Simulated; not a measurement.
All numbers below come from an electronic-structure code, DFT PBE, scalar-relativistic, plane waves, PAW. All cells share a 420 eV cutoff and Γ-centred k meshes spaced at most about 0.3 Å⁻¹ (about 0.25 or finer for metals, 2π included). No spin polarisation.

These are static total energies at zero pressure.

Two relaxed structures of Li5Ge2N:

A.

```yaml
crystal:
  lattice:
    - [-1.86983, 3.52027, 5.01710]
    - [1.86983, -3.52027, 5.01710]
    - [1.86983, 3.52027, -5.01710]
  atoms:
    - { symbol: Li, position: [0.94332, 0.13304, 0.81028] }
    - { symbol: Li, position: [0.05668, 0.86696, 0.18972] }
    - { symbol: Li, position: [0.67723, 0.86696, 0.81028] }
    - { symbol: Li, position: [0.00000, 0.50000, 0.50000] }
    - { symbol: Li, position: [0.32277, 0.13304, 0.18972] }
    - { symbol: Ge, position: [0.38074, 0.38074, 0.00000] }
    - { symbol: Ge, position: [0.61926, 0.61926, 0.00000] }
    - { symbol: N, position: [0.00000, 0.00000, 0.00000] }
```

B.

```yaml
crystal:
  lattice:
    - [4.25649, -2.76315, 0.00000]
    - [4.25649, 2.76315, 0.00000]
    - [-4.14027, 0.00000, 5.30211]
  atoms:
    - { symbol: Li, position: [0.77487, 0.22513, 0.00000] }
    - { symbol: Li, position: [0.37279, 0.42015, 0.24492] }
    - { symbol: Li, position: [0.98951, 0.62777, 0.56781] }
    - { symbol: Li, position: [0.37223, 0.01049, 0.43219] }
    - { symbol: Li, position: [0.57985, 0.62721, 0.75508] }
    - { symbol: Ge, position: [0.80281, 0.88785, 0.25536] }
    - { symbol: Ge, position: [0.11215, 0.19719, 0.74464] }
    - { symbol: N, position: [0.23320, 0.76680, 0.50000] }
```

**Question.** Which is lower in energy, and by how much?

**Answer.** B is lower, by 58 meV/atom. A has space group Immm (No. 71), 16.5 Å³/atom and no gap on its mesh; B has space group C2 (No. 5), 15.6 Å³/atom and no gap. A holds Ge–Ge pairs (shortest 2.39 Å); in B the shortest Ge–Ge distance is 2.66 Å, near bonding range too. The denser one is the lower, and pressure would at first widen the difference. In A, Li on a site of symmetry m has 1 N at 1.89 Å, 4 Li at 2.66–2.67 Å and 3 Ge at 2.82–2.88 Å; around Ge lie 1 Ge at 2.39 Å and 6 Li at 2.82–2.88 Å; N is surrounded by 6 Li at 1.87–1.89 Å; 1 more site not described. In B, Li on a site of symmetry 2 has 8 Li at 2.83–3.21 Å, 4 Ge at 2.91 Å and 2 N at 3.44 Å; Ge is surrounded by 1 N at 2.02 Å, 5 Li at 2.62–2.72 Å, 1 Ge at 2.66 Å and 3 Li at 2.91 Å; N has 4 Li at 1.91–1.96 Å, 2 Ge at 2.02 Å and 4 Li at 3.43–3.44 Å; 2 more sites not described. Both come from invented guesses. The lowest form computed isn't among them: it has space group Pm (No. 6), 14.6 Å³/atom and lies 25 meV/atom below the best shown.

Cells relaxed within their symmetry can be saddle points. Some types were kept out of the candidates beforehand, so the set may lack a known form.
